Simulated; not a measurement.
Level of theory: DFT PBE, scalar-relativistic, plane waves, PAW. Cutoff 420 eV, Γ-centred meshes of about 0.25 Å⁻¹ or finer for metals and 0.3 Å⁻¹ for insulators (2π included), Gaussian smearing. No spin polarisation.

Temperature and zero-point effects are left out.

Two forms of SiTe7 were relaxed alike.

A.

Space group P-3m1 (No. 164). a = 4.130 Å, b = 4.130 Å, c = 16.177 Å, α = 90.00°, β = 90.00°, γ = 120.00°
| atom | site | symmetry | x | y | z |
| --- | --- | --- | --- | --- | --- |
| Si | 1a | -3m. | 0.0000 | 0.0000 | 0.0000 |
| Te | 2d | 3m. | 0.6667 | 0.3333 | 0.9042 |
| Te | 2d | 3m. | 0.6667 | 0.3333 | 0.2437 |
| Te | 2d | 3m. | 0.3333 | 0.6667 | 0.3692 |
| Te | 1b | -3m. | 0.0000 | 0.0000 | 0.5000 |

B.

Space group R3m:H (No. 160). a = 8.795 Å, b = 8.795 Å, c = 11.530 Å, α = 90.00°, β = 90.00°, γ = 120.00°
| atom | site | symmetry | x | y | z |
| --- | --- | --- | --- | --- | --- |
| Si | 3a | 3m | 0.3333 | 0.6667 | 0.6442 |
| Te | 9b | .m | 0.1538 | 0.3076 | 0.8529 |
| Te | 9b | .m | 0.5007 | 0.4993 | 0.0129 |
| Te | 3a | 3m | 0.3333 | 0.6667 | 0.1785 |

Question: Which is lower in energy, and by how much?

Answer: They are level within the accuracy (4 meV/atom apart, with B the lower in these runs). A has space group P-3m1 (No. 164), 29.9 Å³/atom and no gap on its mesh; B has space group R3m (No. 160), 32.2 Å³/atom and no gap. Counting Te atoms around Si (those within 1.25 times the shortest such distance or 1.15 times the sum of covalent radii, 1.27 where that leaves under three), A has Si 6 and B has Si 3. Even the lower one lies +0.12 eV/atom against the reference forms of the elements (uncorrected), so neither is stable at this level. In A, Si has 6 Te at 2.84 Å; Te on a site of symmetry 3m has 3 Si at 2.84 Å and 3 Te at 3.38 Å; Te on a second site of symmetry 3m has 3 Te at 3.13 Å and 3 Te at 3.38 Å; 2 more sites not described. In B, Si has 3 Te at 2.75 Å; Te on a site of symmetry m has 1 Si at 2.75 Å and 4 Te at 3.15–3.23 Å; Te on a second site of symmetry m has 6 Te at 3.15–3.23 Å; 1 more site not described. Both come from trial cells of a structure search.

The k mesh leaves some 4 meV/atom of noise in the energy of each metallic cell. Spin–orbit coupling, which can matter for Te, is left out. With atoms moved at random, B ended within 5 meV/atom of its own energy, in a cell of lower symmetry. Other cells relaxed within their symmetry can be saddle points.

Wall-clock times, where recorded: PBE cell relaxation (2 runs, 8 atoms), 3.2 to 6 min each on one thread; PBE phonon run, 13 min on 3 threads. They ran on Intel Xeon Platinum 8259CL (Skylake/Cascade Lake). Launch command of the longest: `dft run input.yaml --threads 3 --pin off --max-ram 7680MiB --backend cpu --events-out ev --progress --plain --runs-dir out`. This isn't a like-for-like benchmark. The hosts were shared, and the program was a development build.
